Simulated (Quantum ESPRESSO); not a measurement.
Runs of Quantum ESPRESSO 7.5 on LiTiO2. Symmetry: R-3m, No. 166, trigonal system. The conventional cell has a = 2.977 Å, b = 2.977 Å, c = 16.209 Å, α = 90.00°, β = 90.00°, γ = 120.00°. Li (site symmetry -3m) is surrounded by 6 O at 2.36 Å. Ti (site symmetry -3m) is surrounded by 6 O at 2.03 Å. O (site symmetry 3m) is surrounded by 3 Ti at 2.03 Å. The cell comes from a database or a generator and needn't be the stable form of this composition.

| level | form of the LDA correlation | gap on the mesh (eV) | pressure (GPa) | moment (μB) | largest force (eV/Å) |
| --- | --- | --- | --- | --- | --- |
| PW91+U | - | 0.96 | 7.0 | 0.00 | 1.96 |
| revPBE+U | - | none | 7.3 | 0.00 | 2.06 |
| RPBE+U | - | 1.04 | (b) | 0.00 | 2.16 |
| PBEsol+U | - | none | -1.8 | 0.00 | 1.75 |
| LDA+U | PZ81 | none | (a) | 0.00 | 1.57 |

Alike in all rows: task single point; potentials or basis PseudoDojo 0.5 SR PBE standard; spin collinear, antiferromagnetic start; Ti d U = 3 eV; cell as given; k mesh 2 × 4 × 4; cutoff (eV) 1143; smearing gaussian 0.05 eV; the mesh is coarse, so values aren't converged.

**Question.** Estimate the missing entries.

**Answer.** (a) -6.5; (b) 10.9.

Caveats: all runs use coarse meshes; the potentials were made for another functional, which shifts forces and pressure.

A k mesh can miss the band edges.

A gap of «none» marks a metal or a gap under the smearing width.

Runs at the PBE level aren't shown here.

Wall times with 8 atoms in the input: PW91+U single point, 5.3 min; RPBE+U single point, 6.3 min; PBEsol+U single point, 6.4 min; LDA+U single point, 8.9 min; revPBE+U single point, 11 min. They ran on 2 MPI ranks of Arm Neoverse V1. Launch command: `OMP_NUM_THREADS=1 mpirun -n 2 pw.x -nk 2 -in pw.in > pw.out`. Each time covers all that its run computed. The hosts were shared with other jobs, which can slow a run.
